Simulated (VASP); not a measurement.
# SnO₂: A learned difference between two levels of theory, by structures for the difference

SnO₂, P4_2/mnm (no. 136), 24 atoms in the cell. PBE, delta-learned machine-learned force field; PAW potentials Sn, O (PBE set).

| Structures for the difference | Force error with the learned difference (meV/Å) | Force error of the base level alone (meV/Å) | Time for a frame with the difference (s) | Time for a frame at the target level (s) | Time (s) |
|---|---|---|---|---|---|
| 8 | 5.8 | 68.0 | 17.7 | 51.1 | 1217 |
| 30 | 4.0 | 68.0 | 18.0 | 50.9 | 3274 |

## Input of the first row

INCAR.step1:
```
PREC = Normal ; ENCUT = 520
EDIFF = 1E-6 ; ISMEAR = 0
SIGMA = 0.05 ; ALGO = Normal
LREAL = Auto ; LASPH = True
NELM = 80 ; NELMIN = 4
LWAVE = False ; LCHARG = False
GGA = PE ; KPAR = 4
IBRION = 11 ; ISIF = 2
NSW = 8 ; ISYM = 0
```

INCAR.step2, as INCAR.step1 but for:
```
- GGA = PE
+ METAGGA = R2SCAN
+ LMIXTAU = True
```

INCAR.step3:
```
ML_LMLFF = True ; ML_MODE = select
ML_ICRITERIA = 0 ; ML_CTIFOR = 0.002
LWAVE = False ; LCHARG = False
```

INCAR.step4:
```
ML_LMLFF = True ; ML_MODE = refit
LWAVE = False ; LCHARG = False
```

INCAR.step7:
```
PREC = Normal ; ENCUT = 520
EDIFF = 1E-6 ; ISMEAR = 0
SIGMA = 0.05 ; ALGO = Normal
LREAL = Auto ; LASPH = True
NELM = 80 ; NELMIN = 4
LWAVE = False ; LCHARG = False
GGA = PE ; KPAR = 4
IBRION = 11 ; ISIF = 2
NSW = 8 ; ISYM = 0
ML_LMLFF = True ; ML_MODE = delta
ML_OUTPUT_MODE = 1
```

KPOINTS.step1:
```
k-points
0
Monkhorst-Pack
  2 2 2
```

KPOINTS.step3:
```
k-points
0
Gamma
  1 1 1
```

POSCAR.fr.step1:
```
  0.498950812230    0.017453314496    0.238481606454
  0.495046469986    0.017957303691    0.735629759899
  0.999275310888    0.523099224815    0.247877676760
  0.986356069643    0.520591379717    0.752085961017
  0.994757731998    0.024121548942    0.986841952293
  0.996588327359    0.014420807683    0.489164269480
  0.495005965258    0.514095782784    0.996595826668
  0.508509284729    0.516298764742    0.498833900946
  0.495636156159    0.714680538016    0.240225820040
  0.543976632987    0.716073571825    0.749306143972
  0.002048204194    0.212693243853    0.250593478926
  0.001402194711    0.220976655837    0.744280455483
  0.693218449119    0.025418273176    0.987298356617
  0.698100321195    0.045213995951    0.470561112161
  0.191697756280    0.532740938680    0.989355325408
  0.192857314689    0.547224468652    0.506844009029
  0.463272317370    0.322793046017    0.250993216637
  0.489457591502    0.319058087376    0.746921367906
  0.986471680267    0.827300865574    0.231698475438
  0.986900742002    0.824795411070    0.737582183479
  0.301033446503    0.995287169252    0.982951032707
  0.294166638763    0.004061604912    0.496244993751
  0.795521751920    0.513310059523    0.002715557747
  0.801706140835    0.507351967212    0.488238345943

  0.499870993361    0.044183368319    0.241601464468
  0.491802706425    0.038562747470    0.744573575410
  0.003588071458    0.531312536880    0.245553425178
  0.024883268965    0.529900918589    0.740759568152
  0.987790073509    0.037300833110    0.989325459411
  0.984578056542    0.031663365146    0.488085623405
  0.519642996856    0.507736960904    0.009358059209
  0.496886294782    0.533593194684    0.506433538508
  0.527285635251    0.723051486457    0.234961770351
  0.519857104356    0.731309908266    0.762013696818
  0.061948545455    0.216017640540    0.241600065026
  0.021557723938    0.241724904290    0.742623967034
  0.688188199044    0.059475754877    0.982506209288
  0.683411029773    0.079377697522    0.474878925797
  0.205308237006    0.577608045825    0.998343440199
  0.196603538961    0.540830961149    0.478578442704
  0.470765853119    0.338942199073    0.246471622024
  0.450821423909    0.334583429249    0.750494756527
  0.959186168290    0.839755520925    0.239473059140
  0.985665098968    0.865178479362    0.718906940695
  0.277975480104    0.990927896639    0.968799858711
  0.310971101689    0.983382916226    0.467765131157
  0.817407848876    0.505117150084    0.003056088129
  0.798239137487    0.503985108570    0.481247453355

  0.518040417963    0.023885982564    0.259137339457
  0.492604243270    0.032947466705    0.737094207582
  0.979741608938    0.555529163239    0.241986564202
  0.055856461485    0.554907945111    0.735116271024
  0.009267977777    0.082972132311    0.006797020427
  0.006400438528    0.005847210565    0.501537732326
  0.506520306148    0.510363558193    0.972102981517
  0.513566264559    0.553429644327    0.471598682294
  0.520098825302    0.726193479442    0.229823477866
  0.450013204317    0.721858849137    0.766863881931
  0.016338501314    0.256020913275    0.254952331877
  0.001009295275    0.233883573932    0.732397380698
  0.721185106006    0.023359305554    0.002625684635
  0.693763951540    0.951057766224    0.506921347500
  0.215464690290    0.499252493600    0.996211077206
  0.206900252904    0.555737175028    0.471457595192
  0.531087320395    0.329167366322    0.240885234544
  0.523359509743    0.328801498134    0.697121815629
  0.003795225005    0.832037710852    0.216376022327
  0.008829823444    0.836905719385    0.765713636440
  0.314028785345    0.086361069528    0.033253646205
  0.318515278216    0.021419203098    0.485910211871
  0.810943641231    0.520617032426    0.962102071715
  0.811872721851    0.523320013934    0.505963637972

[... 45 lines left out ...]
  0.356241183335    0.000002193444    0.992857889699
  0.353090824790    0.903832556267    0.491436162155
  0.859901336323    0.452887122092    0.981429346523
  0.859929048083    0.485045852819    0.498122155131

  0.496321652408    0.961006704273    0.340388215581
  0.605022169831    0.928040730201    0.750743245432
  0.024865256192    0.458182455408    0.202179369033
  0.967492306162    0.496805238137    0.753000033031
  0.011132203820    0.945170265076    0.970614545199
  0.996151166506    0.070253767793    0.500878793480
  0.488000926526    0.498251521779    0.984621449103
  0.524825682169    0.391508060805    0.465339124592
  0.508244707959    0.654969496687    0.335084931442
  0.536990353181    0.666047496710    0.667953588157
  0.146074735246    0.187749379071    0.243955350888
  0.971538003443    0.178114181286    0.808417361568
  0.082482572235    0.786496348965    0.235529094036
  0.766610783556    0.002966005342    0.341578549347
  0.213258618233    0.485668018158    0.984857722413
  0.191352972186    0.478163137740    0.515732904849
  0.511067879001    0.262098456121    0.254286317920
  0.532843255146    0.278218936516    0.755183678972
  0.746521686767    0.696843495012    0.989341740229
  0.973156577985    0.809891068049    0.672733189423
  0.367511055613    0.861522857524    0.964140614246
  0.306701537491    0.985222175449    0.576598258246
  0.797884813182    0.438846497821    0.003603875682
  0.841670649487    0.414326482247    0.489085452618

  0.547407053825    0.921935845457    0.259783361898
  0.526929247011    0.952105178180    0.803181251002
  0.058631159781    0.476708536664    0.242178497445
  0.041778178562    0.477521247081    0.738074125824
  0.048182496394    0.941962696922    0.991081235495
  0.057022774828    0.967436912313    0.498777096430
  0.518818592873    0.486578068047    0.026404129579
  0.568944487278    0.389523459718    0.508868337531
  0.565131882696    0.626429467816    0.275325010760
  0.534011104523    0.650712039062    0.762506934283
  0.070049445429    0.157582515444    0.229965157041
  0.067681704869    0.147626852519    0.722839335788
  0.046983329080    0.786648420535    0.264369755661
  0.748679739249    0.960327179479    0.525924864963
  0.233733129839    0.466092631269    0.010869700106
  0.282021124274    0.473325635690    0.499609796240
  0.582078241347    0.236847515543    0.232323509984
  0.511011448817    0.256015379031    0.797305801231
  0.766876722177    0.934718638615    0.010344563692
  0.069060883290    0.778483360528    0.738497654927
  0.308648198154    0.956672560630    0.031090989398
  0.417127117264    0.971706915594    0.495002643246
  0.860128353271    0.472857965771    0.968728482788
  0.838543700494    0.428844847125    0.478529546882
```

POSCAR.fr.step2:
```
  0.498950812230    0.017453314496    0.238481606454
  0.495046469986    0.017957303691    0.735629759899
  0.999275310888    0.523099224815    0.247877676760
  0.986356069643    0.520591379717    0.752085961017
  0.994757731998    0.024121548942    0.986841952293
  0.996588327359    0.014420807683    0.489164269480
  0.495005965258    0.514095782784    0.996595826668
  0.508509284729    0.516298764742    0.498833900946
  0.495636156159    0.714680538016    0.240225820040
  0.543976632987    0.716073571825    0.749306143972
  0.002048204194    0.212693243853    0.250593478926
  0.001402194711    0.220976655837    0.744280455483
  0.693218449119    0.025418273176    0.987298356617
  0.698100321195    0.045213995951    0.470561112161
  0.191697756280    0.532740938680    0.989355325408
  0.192857314689    0.547224468652    0.506844009029
  0.463272317370    0.322793046017    0.250993216637
  0.489457591502    0.319058087376    0.746921367906
  0.986471680267    0.827300865574    0.231698475438
  0.986900742002    0.824795411070    0.737582183479
  0.301033446503    0.995287169252    0.982951032707
  0.294166638763    0.004061604912    0.496244993751
  0.795521751920    0.513310059523    0.002715557747
  0.801706140835    0.507351967212    0.488238345943

  0.499870993361    0.044183368319    0.241601464468
  0.491802706425    0.038562747470    0.744573575410
  0.003588071458    0.531312536880    0.245553425178
  0.024883268965    0.529900918589    0.740759568152
  0.987790073509    0.037300833110    0.989325459411
  0.984578056542    0.031663365146    0.488085623405
  0.519642996856    0.507736960904    0.009358059209
  0.496886294782    0.533593194684    0.506433538508
  0.527285635251    0.723051486457    0.234961770351
  0.519857104356    0.731309908266    0.762013696818
  0.061948545455    0.216017640540    0.241600065026
  0.021557723938    0.241724904290    0.742623967034
  0.688188199044    0.059475754877    0.982506209288
  0.683411029773    0.079377697522    0.474878925797
  0.205308237006    0.577608045825    0.998343440199
  0.196603538961    0.540830961149    0.478578442704
  0.470765853119    0.338942199073    0.246471622024
  0.450821423909    0.334583429249    0.750494756527
  0.959186168290    0.839755520925    0.239473059140
  0.985665098968    0.865178479362    0.718906940695
  0.277975480104    0.990927896639    0.968799858711
  0.310971101689    0.983382916226    0.467765131157
  0.817407848876    0.505117150084    0.003056088129
  0.798239137487    0.503985108570    0.481247453355

  0.518040417963    0.023885982564    0.259137339457
  0.492604243270    0.032947466705    0.737094207582
  0.979741608938    0.555529163239    0.241986564202
  0.055856461485    0.554907945111    0.735116271024
  0.009267977777    0.082972132311    0.006797020427
  0.006400438528    0.005847210565    0.501537732326
  0.506520306148    0.510363558193    0.972102981517
  0.513566264559    0.553429644327    0.471598682294
  0.520098825302    0.726193479442    0.229823477866
  0.450013204317    0.721858849137    0.766863881931
  0.016338501314    0.256020913275    0.254952331877
  0.001009295275    0.233883573932    0.732397380698
  0.721185106006    0.023359305554    0.002625684635
  0.693763951540    0.951057766224    0.506921347500
  0.215464690290    0.499252493600    0.996211077206
  0.206900252904    0.555737175028    0.471457595192
  0.531087320395    0.329167366322    0.240885234544
  0.523359509743    0.328801498134    0.697121815629
  0.003795225005    0.832037710852    0.216376022327
  0.008829823444    0.836905719385    0.765713636440
  0.314028785345    0.086361069528    0.033253646205
  0.318515278216    0.021419203098    0.485910211871
  0.810943641231    0.520617032426    0.962102071715
  0.811872721851    0.523320013934    0.505963637972

[... 45 lines left out ...]
  0.356241183335    0.000002193444    0.992857889699
  0.353090824790    0.903832556267    0.491436162155
  0.859901336323    0.452887122092    0.981429346523
  0.859929048083    0.485045852819    0.498122155131

  0.496321652408    0.961006704273    0.340388215581
  0.605022169831    0.928040730201    0.750743245432
  0.024865256192    0.458182455408    0.202179369033
  0.967492306162    0.496805238137    0.753000033031
  0.011132203820    0.945170265076    0.970614545199
  0.996151166506    0.070253767793    0.500878793480
  0.488000926526    0.498251521779    0.984621449103
  0.524825682169    0.391508060805    0.465339124592
  0.508244707959    0.654969496687    0.335084931442
  0.536990353181    0.666047496710    0.667953588157
  0.146074735246    0.187749379071    0.243955350888
  0.971538003443    0.178114181286    0.808417361568
  0.082482572235    0.786496348965    0.235529094036
  0.766610783556    0.002966005342    0.341578549347
  0.213258618233    0.485668018158    0.984857722413
  0.191352972186    0.478163137740    0.515732904849
  0.511067879001    0.262098456121    0.254286317920
  0.532843255146    0.278218936516    0.755183678972
  0.746521686767    0.696843495012    0.989341740229
  0.973156577985    0.809891068049    0.672733189423
  0.367511055613    0.861522857524    0.964140614246
  0.306701537491    0.985222175449    0.576598258246
  0.797884813182    0.438846497821    0.003603875682
  0.841670649487    0.414326482247    0.489085452618

  0.547407053825    0.921935845457    0.259783361898
  0.526929247011    0.952105178180    0.803181251002
  0.058631159781    0.476708536664    0.242178497445
  0.041778178562    0.477521247081    0.738074125824
  0.048182496394    0.941962696922    0.991081235495
  0.057022774828    0.967436912313    0.498777096430
  0.518818592873    0.486578068047    0.026404129579
  0.568944487278    0.389523459718    0.508868337531
  0.565131882696    0.626429467816    0.275325010760
  0.534011104523    0.650712039062    0.762506934283
  0.070049445429    0.157582515444    0.229965157041
  0.067681704869    0.147626852519    0.722839335788
  0.046983329080    0.786648420535    0.264369755661
  0.748679739249    0.960327179479    0.525924864963
  0.233733129839    0.466092631269    0.010869700106
  0.282021124274    0.473325635690    0.499609796240
  0.582078241347    0.236847515543    0.232323509984
  0.511011448817    0.256015379031    0.797305801231
  0.766876722177    0.934718638615    0.010344563692
  0.069060883290    0.778483360528    0.738497654927
  0.308648198154    0.956672560630    0.031090989398
  0.417127117264    0.971706915594    0.495002643246
  0.860128353271    0.472857965771    0.968728482788
  0.838543700494    0.428844847125    0.478529546882
```

6 further input files aren't shown.

Commands (each step's output is kept before the next begins):
```
cat potpaw_PBE.64/Sn/POTCAR potpaw_PBE.64/O/POTCAR > POTCAR
# POSCAR.fr: 7 further structures after the one in POSCAR, taken evenly from ML_AB
cp INCAR.step1 INCAR
cp KPOINTS.step1 KPOINTS
cp POSCAR.step1 POSCAR
mpirun -np 4 vasp_std < POSCAR.fr > vasp.out
# POSCAR.fr: 7 further structures after the one in POSCAR, taken evenly from ML_AB
cp INCAR.step2 INCAR
mpirun -np 4 vasp_std < POSCAR.fr > vasp.out
# ML_AB written from the two interactive runs: energies, forces and stresses of the target level less those of the base level
cp INCAR.step3 INCAR
cp KPOINTS.step3 KPOINTS
cp POSCAR.step3 POSCAR
mpirun -np 4 vasp_gam > vasp.out
cp ML_ABN ML_AB
cp INCAR.step4 INCAR
mpirun -np 4 vasp_gam > vasp.out
# POSCAR.test: 7 further structures after the one in POSCAR, taken evenly from XDATCAR of a force-field run
cp INCAR.step1 INCAR
cp KPOINTS.step1 KPOINTS
cp POSCAR.step5 POSCAR
mpirun -np 4 vasp_std < POSCAR.test > vasp.out
# POSCAR.test: 7 further structures after the one in POSCAR, taken evenly from XDATCAR of a force-field run
cp INCAR.step2 INCAR
mpirun -np 4 vasp_std < POSCAR.test > vasp.out
cp ML_FFN ML_FF
# POSCAR.test: 7 further structures after the one in POSCAR, taken evenly from XDATCAR of a force-field run
cp INCAR.step7 INCAR
mpirun -np 4 vasp_std < POSCAR.test > vasp.out
```

Changes of the last row against the first:
```
(steps 1 and 2)
- NSW = 8
+ NSW = 30
```

VASP 6.6.1 took 1217 s on 4 cores (Intel Xeon 6975P-C (Granite Rapids)), a shared host.
